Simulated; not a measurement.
**Strain and the gap of CuGaSe2 (ordering on zincblende)**

An ordered 4-atom cell of CuGaSe2 on the zincblende lattice (P-4m2), relaxed with r2SCAN. It is tetragonal, P-4m2 (No. 115); a = 3.931 Å, c = 5.642 Å in the conventional setting, 21.79 Å³ an atom. Cu is surrounded by 4 Se at 2.40 Å; Se is surrounded by 2 Cu at 2.40 Å and 2 Ga at 2.44 Å; Ga is surrounded by 4 Se at 2.44 Å.

The axes x, y and z are those of this cell:
```xyz
4
Lattice="3.9307 0.0000 0.0000 0.0000 3.9307 0.0000 0.0000 0.0000 5.6421" Properties=species:S:1:pos:R:3 pbc="T T T"
Cu    0.0000    0.0000    0.0000
Se    0.0000    1.9654    1.3698
Ga    1.9654    1.9654    2.8211
Se    1.9654    0.0000    4.2724
```

Unstrained: HSE06 gives a direct gap of 0.967 eV at Γ. Meshes: HSE06 4×4×4. Strains are changes of length per length. After each strain the atoms were relaxed again with r2SCAN within the symmetry that the strain leaves, so tilts or polar shifts that break it weren't tested; points keep the names that they have in the unstrained zone. (Calculated; spin-unpolarised; the phase may be known or hypothetical.)

Changes of the least gap in eV (an overlap counts as a negative gap):
```json
{"strain": "uniaxial +4.61 % along x", "volume change (%)": "+4.6", "space group": "Pmm2", "HSE06": "-0.343"}
{"strain": "isotropic +5.48 % on every length", "volume change (%)": "+17.4", "space group": "P-4m2", "HSE06": "-0.544"}
```

Uniaxial +4.61 % along x, other directions held. HSE06: the gap goes from 0.967 to 0.624 eV (-0.343 eV); with HSE06 the top three valence levels at Γ, grouped 2+1 from the top over 190 meV, become 1+1+1 over 227 meV.

Isotropic +5.48 % on every length. HSE06: the gap goes from 0.967 to 0.423 eV (-0.544 eV); with HSE06 the top three valence levels at Γ, grouped 2+1 from the top over 190 meV, become 2+1 over 170 meV. For HSE06, dE_g/d ln V = -3.4 eV over this step.

Spin-orbit coupling is left out.

The meshes of the hybrids are coarse, so their gaps aren't converged to the digits shown.

The splittings at Γ are without spin-orbit coupling, which regroups them where it is of like size or larger.

Cost: 6 timed runs behind this (inputs of 4 atoms) took 12 s to 2.4 min of wall time each (median 69 s), on 2 to 4 threads (processor not recorded). Among them: r2SCAN relaxation, 55 s on 2 threads; HSE06 single point (3 runs), 84 s to 2.4 min each on 2 to 4 threads. Launch command of the longest: `dft run input.yaml --threads 2 --pin off --max-ram 2211MiB --backend cpu --events-out ev --progress --plain --runs-dir out`. This isn't a like-for-like benchmark. The program was a development build.
